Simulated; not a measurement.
Free-standing sheet of ZnO (a trial structure of the antiPbO type), cell area 15.102 Å²:

```xyz
4
Lattice="3.8861 0.0000 0.0000 0.0000 3.8861 0.0000 0.0000 0.0000 30.0000" Properties=species:S:1:pos:R:3 pbc="T T F"
Zn    0.0000    0.0000   15.0000
Zn    1.9431    1.9431   15.0000
O     0.0000    1.9431   15.5381
O     1.9431    0.0000   14.4619
```

Level of theory: DFT PBE+D3(BJ), scalar-relativistic, plane waves, PAW. Settings: cutoff 420 eV, Γ-centred mesh 8×8×1 on the computed 4-atom cell, Gaussian smearing of 0.02 eV; no spin polarisation. No periodic images along c.

In an external field along +c, atoms held, its energy changes by -4.110 meV a cell at +0.2 V/Å and by -4.110 meV at −0.2 V/Å.

Problem. What dipole and polarisability along c does the sheet have?

Solution. ΔE = −pF − αF²/2. The odd part gives p = −[ΔE(+F) − ΔE(−F)]/(2F) = 0.0000 e·Å a cell (none within the accuracy). The even part gives α = −[ΔE(+F) + ΔE(−F)]/F² = 0.2055 e·Å²/V.

Problem. What thickness does that polarisability stand for?

Solution. α/(ε0·A) = 0.2055 × 180.95/15.102 = 2.46 Å. For a slab of thickness t and dielectric constant ε this equals t(1 − 1/ε), so it is the thickness over which the sheet would screen the field wholly.

Problem. Predict the energy change at +0.35 V/Å.

Solution. −p·0.35 − α·0.35²/2 = -12.59 meV; the calculation gives -12.59 meV, so the response is still linear.

Cost: 4 runs of about 2.6 core-minutes in all, on Intel Xeon Platinum 8375C (Ice Lake), Intel Xeon 6975P-C (Granite Rapids) (shared hosts).